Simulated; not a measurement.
Theory: DFT PBE, scalar-relativistic, plane waves, PAW. All cells share a 420 eV cutoff and Γ-centred k meshes spaced at most about 0.3 Å⁻¹ (about 0.25 or finer for metals, 2π included). No spin polarisation.

Each guess is relaxed in cell and atoms at zero pressure, on a coarse mesh first where it starts far from rest and then on a converged one. The steps can't lower the symmetry of the start, but it can rise. Energies are static (0 K, no zero-point motion).

Two unrelaxed guesses for Al₃C₂:

Guess 1.

```yaml
crystal:
  lattice:
    - [4.46978, 0.00000, 0.00000]
    - [-2.23489, 3.87094, 0.00000]
    - [0.00000, 0.00000, 4.89200]
  atoms:
    - { symbol: Al, position: [0.50000, 0.00000, 0.50000] }
    - { symbol: Al, position: [0.00000, 0.50000, 0.50000] }
    - { symbol: Al, position: [0.50000, 0.50000, 0.50000] }
    - { symbol: C, position: [0.33333, 0.66667, 0.69010] }
    - { symbol: C, position: [0.66667, 0.33333, 0.30990] }
```

Guess 2.

```yaml
crystal:
  lattice:
    - [1.63704, 0.94515, 7.54337]
    - [-1.63704, 0.94515, 7.54337]
    - [0.00000, -1.89029, 7.54337]
  atoms:
    - { symbol: Al, position: [0.00000, 0.00000, 0.00000] }
    - { symbol: Al, position: [0.21170, 0.21170, 0.21170] }
    - { symbol: Al, position: [0.78830, 0.78830, 0.78830] }
    - { symbol: C, position: [0.40080, 0.40080, 0.40080] }
    - { symbol: C, position: [0.59920, 0.59920, 0.59920] }
```

**Question.** Do they relax into the same structure? If not, which is lower?

**Answer.** No. Guess 2 ends lower, by 0.33 eV/atom. Guess 1: P-3m1 at 16.9 Å³/atom → P6/mmm at 14.1 Å³/atom; Guess 2: R-3m at 14.0 Å³/atom → R-3m (anti-tetradymite type) at 11.5 Å³/atom. Counting C atoms around Al (those within 1.25 times the shortest such distance or 1.15 times the sum of covalent radii; a slash parts the counts of unlike sites), the end of guess 1 has Al 4 and the end of guess 2 has Al 3/6. End of guess 1. Conventional cell: a = 5.330 Å, c = 2.875 Å. Al has 4 C at 2.11 Å; C has 6 Al at 2.11 Å. End of guess 2. Conventional cell: a = 3.138 Å, c = 20.218 Å. Al on a site of symmetry -3m is surrounded by 6 C at 2.20 Å; around Al on a site of symmetry 3m lie 3 C at 2.01 Å; around C lie 3 Al at 2.01 Å and 3 Al at 2.20 Å.

Cells without such a test can be saddle points. Shaken at random and relaxed again, the end of guess 2 came back. Even the lowest of the cells shown lies +0.16 eV/atom against the elements. Weakly bound directions are ill-defined at this level, which has no dispersion term (R-3m), and this can change margins and order among such cells. In R-3m, P6/mmm an odd number of electrons in the primitive cell allows no gap without spin; a larger cell or a magnetic state could open one. Some structure types and database cells were kept out of the candidates from the start, so a known form may be missing.
